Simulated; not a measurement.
The calculation used DFT PBE, scalar-relativistic, plane waves, PAW. All cells share a 420 eV cutoff and Γ-centred k meshes spaced about 0.3 Å⁻¹ or finer (0.25 for metals, 2π included). No spin polarisation.

A search over trial structures of MoW4 gave this relaxed cell.

```cif
data_structure
_symmetry_space_group_name_H-M 'I4/m'
_symmetry_Int_Tables_number 87
_cell_length_a 7.1046
_cell_length_b 7.1046
_cell_length_c 3.1832
_cell_angle_alpha 90.000
_cell_angle_beta 90.000
_cell_angle_gamma 90.000
_cell_volume 160.67
loop_
_atom_site_label
_atom_site_type_symbol
_atom_site_symmetry_multiplicity
_atom_site_Wyckoff_symbol
_atom_site_fract_x
_atom_site_fract_y
_atom_site_fract_z
_atom_site_occupancy
Mo1 Mo 2 a 0.00000 0.00000 0.00000 1
W1 W 8 h 0.09983 0.70017 0.50000 1
```

Task: Is this structure dynamically stable?

Result: As far as tested, yes. The phonons at Γ show no imaginary mode. (Phonon run: 10×10×10 k mesh, Gaussian smearing of 0.10 eV.) After random moves of the atoms it relaxes back. Other q points weren't tested. The optical modes at Γ run from 137 to 240 cm⁻¹. Around Mo lie 8 W at 2.75 Å, 4 W at 3.18 Å and 2 Mo at 3.18 Å; W is surrounded by 2 Mo at 2.75 Å, 6 W at 2.75 Å, 5 W at 3.18 Å and 1 Mo at 3.18 Å.

These runs have no spin–orbit coupling, which can matter for W. Phonons of metals hang on the k mesh and the smearing.

Wall-clock times, where recorded: PBE cell relaxation (5 atoms), 1.8 min on one thread; PBE phonon run, 4.1 min on 3 threads. They ran on AMD EPYC 7R43 (Zen 3). Launch command of the longer: `dft run input.yaml --threads 3 --pin off --max-ram 7680MiB --backend cpu --events-out ev --progress --plain --runs-dir out`. This isn't a like-for-like benchmark. The hosts were shared, so the times are rough. The program was a development build.
